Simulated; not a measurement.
All numbers below come from DFT PBE, scalar-relativistic, plane waves, PAW. All cells share a 420 eV cutoff and Γ-centred k meshes spaced at most about 0.3 Å⁻¹ (about 0.25 or finer for metals, 2π included). No spin polarisation.

These are static total energies at zero pressure.

Compare these two cells of Zn2S, each relaxed at this level.

A.

```xyz
3
Lattice="3.5262 0.0000 0.0000 -1.7631 3.0538 0.0000 0.0000 0.0000 4.8331" Properties=species:S:1:pos:R:3 pbc="T T T"
Zn    0.0000    2.0359    1.4778
Zn    1.7631    1.0179    3.3553
S     0.0000    0.0000    0.0000
```

B.

```xyz
9
Lattice="2.6599 -2.6303 0.0000 2.6599 2.6303 0.0000 -1.5277 0.0000 12.7553" Properties=species:S:1:pos:R:3 pbc="T T T"
Zn   -0.1973    1.0621   11.3533
Zn    3.9894    1.0621    1.4019
Zn    3.2968   -0.5476    6.6363
Zn    0.4954   -0.5476    6.1189
Zn    1.4439    1.1586    4.2701
Zn    2.3483    1.1586    8.4851
S     2.6599    2.3776    0.0000
S     2.6655   -0.2562    2.8144
S     1.1266   -0.2562    9.9408
```

**Question.** Which would you expect to be lower, and how large is the difference?

**Answer.** B is lower, by 181 meV/atom. A has the anti-cadmium iodide type, space group P-3m1 (No. 164), 17.3 Å³/atom and no gap on its mesh; B has space group C2 (No. 5), 19.8 Å³/atom and no gap. Counting S atoms around Zn (those within 1.25 times the shortest such distance or 1.15 times the sum of covalent radii, 1.27 where that leaves under three; the shortest distance is added where it exceeds 1.18 times the sum of covalent radii; a slash parts the counts of unlike sites), A has Zn 3 and B has Zn 2/4/5 from 3.9 Å. The lower one is the more open, so pressure narrows the difference. Origin: A, invented; B, invented, then shaken at random and relaxed again.

Cells relaxed within their symmetry can be saddle points.
